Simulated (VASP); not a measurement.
# SiS2 (P-3m1) in VASP: reference runs

Reference runs on SiS2: the cell as given.

Everything below comes from runs of VASP 6.6.1. Logs are shortened: lines on timing, memory, paths and dates and some standing lists are left out, and cuts for length are marked.

**1. The crystal as given**

The structure is trigonal, space group P-3m1 (No. 164). Conventional cell: a = 3.385 Å, b = 3.385 Å, c = 6.170 Å, α = 90.00°, β = 90.00°, γ = 120.00°. Si (site symmetry -3m) is surrounded by 6 S at 2.48 Å. S (site symmetry 3m) has 3 Si at 2.48 Å as nearest neighbours.

The cell was built by a generator and needn't be a form met in nature.

**2. Single point, PBE**

INCAR reads:

```
  ALGO = Normal
  EDIFF = 1E-7
  ENCUT = 520
  GGA = PE
  ISIF = 2
  ISMEAR = -1
  LASPH = True
  LCHARG = True
  LELF = True
  LREAL = False
  LVHAR = True
  LWAVE = False
  NBANDS = 15
  NELM = 100
  PREC = Accurate
  SIGMA = 0.05
```

KPOINTS reads:

```
k-points
0
Gamma
  9 9 5
```

POSCAR reads:

```
SiS2
1.0
    3.3854614900      0.0000000000      0.0000000000
   -1.6927307400      2.9318956500      0.0000000000
    0.0000000000      0.0000000000      6.1697547300
Si S
1 2
Direct
    0.0000000000      0.0000000000      0.0000000000
    0.3333333300      0.6666666700      0.2465124100
    0.6666666700      0.3333333300      0.7534875900
```

Potentials or basis: VASP PAW PBE potentials, release 64 (Si, S).

Launch:

```
$ cat potpaw_PBE.64/Si/POTCAR potpaw_PBE.64/S/POTCAR > POTCAR
$ mpirun -np 1 vasp_std > vasp.out
```

OUTCAR:

```text
EDIFF = 1E-7
   ENCUT = 520
   GGA = PE
   ISIF = 2
   ISMEAR = -1
   LASPH = True
   LREAL = False
   NELM = 100
   PREC = Accurate

 ion  position               nearest neighbor table
   1  0.000  0.000  0.000-   2 2.48   3 2.48   2 2.48   3 2.48   3 2.48   2 2.48
   2  0.333  0.667  0.247-   1 2.48   1 2.48   1 2.48
   3  0.667  0.333  0.753-   1 2.48   1 2.48   1 2.48

  LATTYP: Found a hexagonal cell.
 ALAT       =     3.3854614900
 C/A-ratio  =     1.8224264988

  Lattice vectors:

 A1 = (   3.3854614900,   0.0000000000,   0.0000000000)
 A2 = (  -1.6927307400,   2.9318956500,   0.0000000000)
 A3 = (   0.0000000000,   0.0000000000,   6.1697547300)

Analysis of symmetry for initial positions (statically):
=====================================================================
 Subroutine PRICEL returns:
 Original cell was already a primitive cell.

 Routine SETGRP: Setting up the symmetry group for a
 hexagonal supercell.

 Subroutine GETGRP returns: Found 12 space group operations
 (whereof 12 operations were pure point group operations)
 out of a pool of 24 trial point group operations.

The static configuration has the point symmetry D_3d.

Analysis of symmetry for dynamics (positions and initial velocities):
=====================================================================
 Subroutine PRICEL returns:
 Original cell was already a primitive cell.

 Routine SETGRP: Setting up the symmetry group for a
 hexagonal supercell.

 Subroutine GETGRP returns: Found 12 space group operations
 (whereof 12 operations were pure point group operations)
 out of a pool of 24 trial point group operations.

The dynamic configuration has the point symmetry D_3d.

 Subroutine INISYM returns: Found 12 space group operations
 (whereof 12 operations are pure point group operations),
 and found     1 'primitive' translations

----------------------------------------------------------------------------------------

                                     Primitive cell

  volume of cell :      61.2399

  direct lattice vectors                    reciprocal lattice vectors
     3.385461490  0.000000000  0.000000000     0.295380705  0.170538129  0.000000000
    -1.692730740  2.931895650  0.000000000     0.000000000  0.341076259  0.000000000
     0.000000000  0.000000000  6.169754730     0.000000000  0.000000000  0.162080997

  length of vectors
     3.385461490  3.385461484  6.169754730     0.341076258  0.341076259  0.162080997

  position of ions in fractional coordinates (direct lattice)
     0.000000000  0.000000000  0.000000000
     0.333333330  0.666666670  0.246512410
     0.666666670  0.333333330  0.753487590

  ion indices of the primitive-cell ions
   primitive index   ion index
                 1           1
                 2           2
                 3           3

----------------------------------------------------------------------------------------

 KPOINTS: k-points

Automatic generation of k-mesh.
 Grid dimensions read from file:
 generate k-points for:    9    9    5

 Generating k-lattice:

  Cartesian coordinates                     Fractional coordinates (reciprocal lattice)
     0.032820078  0.018948681  0.000000000     0.111111111  0.000000000  0.000000000
     0.000000000  0.037897362  0.000000000     0.000000000  0.111111111  0.000000000
     0.000000000  0.000000000  0.032416199     0.000000000  0.000000000  0.200000000

  Length of vectors
     0.037897362  0.037897362  0.032416199

  Shift w.r.t. Gamma in fractional coordinates (k-lattice)
     0.000000000  0.000000000  0.000000000

 Subroutine IBZKPT returns following result:
 ===========================================

 Found     50 irreducible k-points:

 Following reciprocal coordinates:
            Coordinates               Weight
  0.000000  0.000000  0.000000      1.000000
  0.111111  0.000000  0.000000      6.000000
  0.222222  0.000000  0.000000      6.000000
  0.333333  0.000000  0.000000      6.000000
  0.444444  0.000000  0.000000      6.000000
  0.111111  0.111111  0.000000      6.000000
[... 16 lines left out ...]
  0.222222  0.111111  0.200000     12.000000
 -0.111111  0.333333  0.200000     12.000000
 [... further k-points ...]
   k-points           NKPTS =     50   k-points in BZ     NKDIM =     50   number of bands    NBANDS=     15
   number of dos      NEDOS =    301   number of ions     NIONS =      3
   total plane-waves  NPLWV =  37632
   dimension x,y,z NGX =    28 NGY =   28 NGZ =   48
   dimension x,y,z NGXF=    56 NGYF=   56 NGZF=   96
   ions per type =               1   2
   NGX,Y,Z   is equivalent  to a cutoff of  13.75, 13.75, 12.93 a.u.
   NGXF,Y,Z  is equivalent  to a cutoff of  27.50, 27.50, 25.87 a.u.
 SYSTEM =  unknown system
   PREC   = accura    normal or accurate (medium, high low for compatibility)
   ISTART =      0    job   : 0-new  1-cont  2-samecut
   ICHARG =      2    charge: 1-file 2-atom 10-const
   ISPIN  =      1    spin polarized calculation?
   LNONCOLLINEAR =      F non collinear calculations
   LSORBIT =      F    spin-orbit coupling
   LASPH  =      T    aspherical Exc in radial PAW
   ENCUT  =  520.0 eV  38.22 Ry    6.18 a.u.   6.29  6.29 11.47*2*pi/ulx,y,z
   NELM   =    100;   NELMIN=  2; NELMDL= -5     # of ELM steps
   EDIFF  = 0.1E-06   stopping-criterion for ELM
   LREAL  =      F    real-space projection
   EDIFFG = 0.1E-05   stopping-criterion for IOM
   NSW    =      0    number of steps for IOM
   IBRION =     -1    ionic relax: 0-MD 1-quasi-New 2-CG
   NFREE  =      0    steps in history (QN), initial steepest desc. (CG)
   ISIF   =      2    stress and relaxation
   ISYM   =      2    0-nonsym 1-usesym 2-fastsym
   POTIM  = 0.5000    time-step for ionic-motion
   TEBEG  =    0.0;   TEEND  =   0.0 temperature during run
   PSTRESS=    0.0 pullay stress
   NELECT =      16.0000    total number of electrons
   NUPDOWN=      -1.0000    fix difference up-down
   EMIN   =  10.00;   EMAX   =-10.00  energy-range for DOS
   EFERMI =   0.00;   METHOD = LEGACY
   ISMEAR =    -1;   SIGMA  =   0.05  broadening in eV -4-tet -1-fermi 0-gaus
   EFERMI_NEDOS =   21; number of points for ismear=-14 and -15
   IALGO  =     38    algorithm
   IMIX   =      4    mixing-type and parameters
     AMIX     =   0.40;   BMIX     =  1.00
     AMIX_MAG =   1.60;   BMIX_MAG =  1.00
  volume/ion in A,a.u.               =      20.41       137.76
  Fermi-wavevector in a.u.,A,eV,Ry     =   1.046574  1.977739 14.902703  1.095318
  Thomas-Fermi vector in A             =   2.181418
   LORBIT       =      0    0 simple, 1 ext, 2 COOP (PROOUT), +10 PAW based schemes
   GGA     = PE    functional components
   LHFCALC =     F    Hartree Fock is set to
   AEXX    =    0.0000 exact exchange contribution
   IVDW    =     0    specifies the selected vdW correction
   LEPSILON=     F    determine dielectric tensor
   LRPA    =     F    only Hartree local field effects (RPA)
 non-spin polarized calculation
  energy-cutoff  :      520.00
  volume of cell :       61.24
 maximum number of plane-waves:      1673
 NGX is ok and might be reduce to    28
   NGX = 13   NGY = 13   NGZ = 23

 number of electron      16.0000000 magnetization

 Free energy of the ion-electron system (eV)
  ---------------------------------------------------
  ext. energy  EPLUGINS =         0.00000000
  ---------------------------------------------------
  free energy    TOTEN  =       -14.63492424 eV

  energy without entropy =      -14.63481034  energy(sigma->0) =      -14.63486729

 E-fermi :   4.5552     XC(G=0):  -9.4408

 val. band max:        4.2437240572   @ k =   0.1111   0.0000   0.2000
 cond. band min:       4.8226663670   @ k =   0.0000   0.4444   0.4000
 fundamental gap:      0.5789423098
 Fermi energy:         4.5551817080

 k-point     1 :       0.0000    0.0000    0.0000
  band No.  band energies     occupation
      1     -10.0852      2.00000
      2      -8.2149      2.00000
      3      -2.4032      2.00000
      4       3.2753      2.00000
      5       3.9901      1.99998
      6       3.9901      1.99998
      7       4.0104      1.99996
      8       4.0104      1.99996
      9       6.3494      0.00000
     10       8.6159      0.00000
     11       8.9975      0.00000
     12       8.9975      0.00000
     13      11.1051      0.00000
     14      12.8915      0.00000
     15      12.8915      0.00000

 k-point     2 :       0.1111    0.0000    0.0000
  band No.  band energies     occupation
      1      -9.9244      2.00000
      2      -8.1052      2.00000
      3      -2.2992      2.00000
      4       2.6158      2.00000
      5       3.1666      2.00000
      6       3.4034      2.00000
      7       3.5445      2.00000
      8       4.2356      1.99665
      9       6.9506      0.00000
     10       8.5541      0.00000
     11       9.2103      0.00000
     12       9.3629      0.00000
     13      11.5102      0.00000
     14      12.3160      0.00000
     15      13.2483      0.00000

 k-point     3 :       0.2222    0.0000    0.0000
  band No.  band energies     occupation
      1      -9.4588      2.00000
      2      -7.8125      2.00000
      3      -2.0958      2.00000
      4       0.7801      2.00000
      5       1.9709      2.00000
      6       2.7278      2.00000
      7       3.3506      2.00000
      8       4.0932      1.99981
      9       6.6213      0.00000
     10       8.5868      0.00000
     11       9.5290      0.00000
     12       9.9349      0.00000
     13      10.7076      0.00000
     14      13.2368      0.00000
     15      14.1518      0.00000
[... 343 lines left out ...]
 k-point    23 :       0.2222    0.1111    0.2000
  band No.  band energies     occupation
      1      -8.9806      2.00000
      2      -7.6566      2.00000
      3      -1.9781      2.00000
      4       0.0680      2.00000
      5       1.0664      2.00000
      6       2.1340      2.00000
      7       3.2382      2.00000
      8       3.4055      2.00000
      9       6.5798      0.00000
     10       8.6947      0.00000
     11       9.7358      0.00000
     12       9.8564      0.00000
     13      10.6432      0.00000
     14      12.8789      0.00000
     15      14.4569      0.00000

 k-point    24 :      -0.1111    0.3333    0.2000
  band No.  band energies     occupation
      1      -8.9833      2.00000
      2      -7.6495      2.00000
      3      -2.0741      2.00000
      4       0.3930      2.00000
      5       0.9147      2.00000
      6       2.4424      2.00000
      7       2.6024      2.00000
      8       3.6044      2.00000
      9       6.2883      0.00000
     10       9.1212      0.00000
     11       9.6427      0.00000
     12      10.4711      0.00000
     13      10.7736      0.00000
     14      12.4886      0.00000
     15      13.7361      0.00000

 [... further k-points ...]

------------------------ aborting loop because EDIFF is reached ----------------------------------------

  FORCE on cell =-STRESS in cart. coord.  units (eV):
  Direction    XX          YY          ZZ          XY          YZ          ZX
  --------------------------------------------------------------------------------------
  -------------------------------------------------------------------------------------
  Total       -2.8262174     -2.8262174     -7.5310910     -0.0000000      0.0000000      0.0000000
  in kB      -73.9404113    -73.9404112   -197.0308329     -0.0000001      0.0000000      0.0000000
  external PRESSURE =    -114.9705518 kB  Pullay stress =       0.0000000 kB

 VOLUME and BASIS-vectors are now :
 -----------------------------------------------------------------------------
  energy-cutoff  :      520.00
  volume of cell :       61.24
      direct lattice vectors                 reciprocal lattice vectors
     3.385461490  0.000000000  0.000000000     0.295380705  0.170538129  0.000000000
    -1.692730740  2.931895650  0.000000000     0.000000000  0.341076259  0.000000000
     0.000000000  0.000000000  6.169754730     0.000000000  0.000000000  0.162080997

 POSITION                                       TOTAL-FORCE (eV/Angst)
 -----------------------------------------------------------------------------------
      0.00000      0.00000      0.00000        -0.000000      0.000000      0.000000
     -0.00000      1.95460      1.52092         0.000000     -0.000000     -2.688158
      1.69273      0.97730      4.64883        -0.000000      0.000000      2.688158
 -----------------------------------------------------------------------------------
    total drift:                                0.000000     -0.000000      0.000000

  FREE ENERGIE OF THE ION-ELECTRON SYSTEM (eV)
  ---------------------------------------------------
  free  energy   TOTEN  =       -14.6349242439 eV

  energy  without entropy=      -14.6348103410  energy(sigma->0) =      -14.63486729
```

Run time: 48 s. Hardware: 1 thread of AMD EPYC 7R43 (Zen 3), shared host; peak memory 0.15 GiB.

Results:

| Item | Value |
| --- | --- |
| Free energy | -14.6349 eV |
| Pressure | -11.5 GPa |
| Largest force | 2.688 eV/Å |
| Band gap on the k mesh | 0.58 eV, indirect (least direct gap 1.36 eV) |

Forces on the atoms (eV/Å):
```
Si   0.000  0.000  0.000
S    0.000  0.000 -2.688
S    0.000  0.000  2.688
```

Stress tensor (GPa, compression positive):
```
 -7.39   0.00   0.00
  0.00  -7.39   0.00
  0.00   0.00 -19.70
```

Levels at points of the mesh, in eV from the valence-band top:
```csv
k point,band 5,band 6,band 7,band 8,band 9,band 10,band 11,band 12
"(0.00, 0.00, 0.00)",-0.25,-0.25,-0.23,-0.23,2.11,4.37,4.75,4.75
```

Caveat: an odd mesh through Γ misses points on the zone boundary, where band edges often lie; this functional lacks dispersion, which binds the layers, so the pressure and a relaxed spacing across them are unreliable; forces of over 1 eV/Å show positions far from the minimum, so gaps and moduli don't describe the material at rest.
